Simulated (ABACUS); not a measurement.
Crystal: TiP.

```
Ti P
1.0
     0.00000    2.77530    2.77530
     2.77530    0.00000    2.77530
     2.77530    2.77530    0.00000
Ti P
1 1
Direct
  0.50000 0.50000 0.50000
  0.25000 0.25000 0.25000
```

The cell was built by a generator and needn't be a form met in nature.

Base run:

```yaml
Program: ABACUS 3.10.1
Functional: PBEsol
Potentials_or_basis: SG15 ONCV 1.2 PBE
Cutoff: 1143 eV
Density_cutoff: 4572 eV
Basis: plane waves
k_mesh: 6 × 6 × 6
Occupations: fermi-dirac, width 0.05 eV
Spin: no spin polarisation
```

Its results: band gap on the k mesh none (metal or under the smearing width); pressure -2.5 GPa.

Question: After a change of settings the same cell gave: band gap on the k mesh none (metal or under the smearing width); pressure 0.0 GPa. Which change was it?
A. functional from PBEsol to TPSS
B. functional from PBEsol to SCAN
C. functional from PBEsol to LDA

Answer: A.

Caveats: the potentials were made for another functional, which shifts forces and pressure.

Not every run made on this cell is shown here.

Wall-clock times with 2 atoms in the input: LDA band structure, 14 s; PBEsol band structure, 16 s; TPSS band structure, 35 s; SCAN band structure, 47 s. They ran on 4 MPI ranks of AMD EPYC 7571. The times give a sense of scale, and aren't a controlled comparison. The hosts were shared, so the times are rough.
